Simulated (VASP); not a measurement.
VASP inputs for RbH (strained rocksalt)

INCAR

```
NBANDS = 12
NSW = 0
LREAL = .FALSE.
LASPH = .TRUE.
LWAVE = .FALSE.
LCHARG = .FALSE.
GGA = PE
NELM = 120
SIGMA = 0.02
ISMEAR = -1
ENCUT = 520
EDIFF = 1E-7
PREC = Accurate
ISIF = 2
IBRION = -1
```

KPOINTS

```
KPOINTS created by Atomic Simulation Environment
0
Gamma
8 8 8
0 0 0
```

KPOINTS_OPT

```
special points
7
Reciprocal
0.0000000000 0.0000000000 0.0000000000 1
0.5000000000 0.0000000000 0.5000000000 1
0.6250000000 0.2500000000 0.6250000000 1
0.3750000000 0.3750000000 0.7500000000 1
0.5000000000 0.5000000000 0.5000000000 1
0.5000000000 0.2500000000 0.7500000000 1
0.0000000000 0.0000000000 0.5000000000 1
```

POSCAR

```
Rb H
 1.0000000000000000
     0.0000000000000000    2.9871106637999998    2.9871106637999998
     2.9871106637999998    0.0000000000000000    2.9871106637999998
     2.9871106637999998    2.9871106637999998    0.0000000000000000
 Rb  H
   1   1
Cartesian
  0.0000000000000000  0.0000000000000000  0.0000000000000000
  2.9871106637999998  2.9871106637999998  2.9871106637999998
```

VASP ran with the recommended PBE PAW datasets (10 valence electrons in the cell).

Task: What does this run give?

Result: gap between bands v and c 2.90 eV; least direct gap 2.90 eV; pressure 0.5 GPa.

Band v is the last that the valence electrons fill when counted band by band, and c is the next. Levels in eV from the top of v:

| point | v−1 | v | c | c+1 |
| --- | --- | --- | --- | --- |
| Γ | -10.02 | -1.90 | 6.86 | 6.88 |
| X | -10.19 | -0.79 | 4.55 | 5.55 |
| K | -10.15 | -0.47 | 4.43 | 5.26 |
| L | -10.08 | 0.00 | 2.90 | 6.27 |
| W | -10.21 | -0.44 | 4.98 | 4.98 |

The PBE single point behind this (2 atoms in its input) took 25 s of wall time on one MPI rank of Intel Xeon Platinum 8488C. The command was `mpirun -np 1 vasp_std`. The host was shared, so the time is rough.
